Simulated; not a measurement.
**AlGaN2 polymorphs, one row open**

All numbers below come from DFT PBE, scalar-relativistic, plane waves, PAW. All cells share a 420 eV cutoff and Γ-centred k meshes spaced at most about 0.3 Å⁻¹ (about 0.25 or finer for metals, 2π included). No spin polarisation.

All energies are static (0 K, no zero-point motion). Rows are sorted by volume; energies count from the lowest form computed. Coordination counts N atoms around Al and Ga (those within 1.25 times the shortest such distance or 1.15 times the sum of covalent radii). Angle strain is the mean square deviation of the bond angles at all atoms from the tetrahedral 109.47°. Of 8 forms computed, the table holds all three-dimensional ones with coordination Al 4, Ga 4, no like-atom bonds and ΔE under 0.9 eV/atom.

| row | form | source | atoms | coordination | V (Å³/atom) | angle strain (deg²) | gap on mesh (eV) | ΔE (meV/atom) |
| --- | --- | --- | --- | --- | --- | --- | --- | --- |
| 1 | P2/m | invented | 4 | Al 4, Ga 4 | 11.0 | 1073 | 0 | 806 |
| 2 | Pna2_1 | invented | 16 | Al 4, Ga 4 | 11.2 | 2 | 2.86 | 0 |
| 3 | Pmc2_1 | invented | 8 | Al 4, Ga 4 | 11.2 | 2 | 2.84 | 1 |
| 4 | chalcopyrite type, I-42d | invented | 8 | Al 4, Ga 4 | 11.2 | 2 | 2.71 | 10 |
| 5 | P-4m2 | Materials Project | 4 | Al 4, Ga 4 | 11.2 | 3 | 2.64 | ? |
| 6 | P3m1 | invented | 8 | Al 4, Ga 4 | 11.2 | 2 | 2.58 | 5 |
| 7 | P3m1 | Materials Project | 4 | Al 4, Ga 4 | 11.2 | 2 | 2.69 | 6 |

The cell of row 5:

Space group P-4m2 (No. 115). a = 3.168 Å, b = 3.168 Å, c = 4.463 Å, α = 90.00°, β = 90.00°, γ = 90.00°
```tsv
atom	site	symmetry	x	y	z
Al	1a	-4m2	0.0000	0.0000	0.0000
Ga	1c	-4m2	0.5000	0.5000	0.5000
N	2g	2mm.	0.5000	0.0000	0.7617
```

Question: Fit a straight line of ΔE against angle strain through the other rows with coordination Al 4, Ga 4 (rows 1, 2, 3, 4, 6 and 7) and estimate the missing value.

Answer: Over the 6 rows the mean angle strain is 180.50 deg² and the mean energy is 138.0 meV/atom. The sums of products of deviations are S_xx = 955900 and S_xy = 715400, so the slope is 715400/955900 = 0.7484 (r = 1.00, rms misfit 3 meV/atom). At 3 deg² the line gives 138.0 + (0.7484) × (3 − 180.50) = 5 meV/atom. The computed value is 13 meV/atom, so the line is off by -8 meV/atom, more than the largest miss among the fitted rows (6 meV/atom). Series like this were kept mostly where the rows, the open one included, follow a line; many others don't. A term quadratic in the angles, as in Keating's model, is the usual reason for such a line; stretched bonds and ring sizes add to it.

The lowest form is an invented cell; the lowest one relaxed from a database has Al and Ga ordered on wurtzite sites, space group P3m1 (No. 156) and lies 6 meV/atom higher.

Kohn–Sham gaps at this level usually fall short of measured ones. The zero gap of P2/m may come from the functional, which often closes small gaps. Cells relaxed within their symmetry can be saddle points. Some types were kept out of the candidates beforehand, so the set may lack a known form.
